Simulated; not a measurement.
Ti: energy above lowest point and pressure against volume per atom

Results calculated with a development build, not measured. Equation of state of a cubic crystal from periodic Kohn-Sham density functional theory without spin; pressure corrected for the finite basis.

Cell of the first row (space group Fm-3m, No. 225):
```
CELL_PARAMETERS angstrom
0.00000 2.01460 2.01460
2.01460 0.00000 2.01460
2.01460 2.01460 0.00000
ATOMIC_POSITIONS crystal
Ti 0.00000 0.00000 0.00000
```

Settings of every row: formula Ti; structure type fcc; functional PBE; spin treatment none; k mesh 23x23x23; occupation method fermi-dirac; occupation width 0.061225619 eV; wave cutoff 420 eV; datasets soft-1 PAW; density cutoff ratio 4.

Limits: a cubic model structure, not a phase known at ambient conditions.

| row | volume per atom (Å³) | energy above lowest point (meV/atom) | pressure (GPa) |
| --- | --- | --- | --- |
| 1 | 16.353 | 22.78 | 7.357 |
| 2 | 16.701 | 9.77 | 4.671 |
| 3 | 17.048 | 2.33 | 2.214 |
| 4 | 17.396 | 0 | -0.033 |
| 5 | 17.744 | ? | ? |
| 6 | 18.092 | 8.94 | -3.965 |
| 7 | 18.44 | 19.44 | -5.681 |

Question: what energy above lowest point and pressure should row 5 give?

Worked fit of energy above lowest point. Take u = (V_r/V)^(2/3) − 1 with V_r = 17.222 Å³ an atom, which is twice the finite (Eulerian) strain; such expansions in the strain, on which the Birch-Murnaghan equation of state is built, carry the rest volume and the bulk modulus. The shown rows have u = 0.03512, 0.02069, 0.00679, -0.00668, -0.03232, -0.04453. Least squares give energy above lowest point = 0.56 + 172.3 × u + 13235.3 × u² − 3515 × u³ meV/atom; a parabola predicts inner rows, each left out in turn, worse (root mean square 0.066 against 0.015 meV/atom). The rows lie off it by 0.00, 0.01, -0.01, 0.00, 0.00, 0.00. Its lowest point lies at u = -0.0065, or V = 17.39 Å³ an atom, and the curvature there gives the bulk modulus at fixed shape and fractions, B = (4/9)(1 + u)² E″(u)/V = 108 GPa. The withheld row has u = -0.01971, so the fit gives 0.56 + 172.3 × (-0.01971) + 13235.3 × (-0.01971)² − 3515 × (-0.01971)³ = 2.33 meV/atom.

The calculation gave 2.33 meV/atom. The fit meets it to the printed digit.

Worked fit of pressure. Take u = (V_r/V)^(2/3) − 1 with V_r = 17.222 Å³ an atom, which is twice the finite (Eulerian) strain; such expansions in the strain, on which the Birch-Murnaghan equation of state is built, carry the rest volume and the bulk modulus. The shown rows have u = 0.03512, 0.02069, 0.00679, -0.00668, -0.03232, -0.04453. Least squares give pressure = 1.0667 + 166.944 × u + 346.66 × u² GPa; a straight line predicts inner rows, each left out in turn, worse (root mean square 0.22 against 0.0026 GPa). The rows lie off it by 0.000, 0.002, -0.002, 0.000, 0.002, -0.001. The pressure vanishes at u = -0.0065, or V = 17.39 Å³ an atom, and there the bulk modulus at fixed shape and fractions is B = −V dP/dV = (2/3)(1 + u) dP/du = 108 GPa. The withheld row has u = -0.01971, so the fit gives 1.0667 + 166.944 × (-0.01971) + 346.66 × (-0.01971)² = -2.089 GPa.

The calculation gave -2.087 GPa. The fit lies 0.002 GPa (0.015 % of the column's range) below it; its largest miss of a shown row is 0.002 GPa.
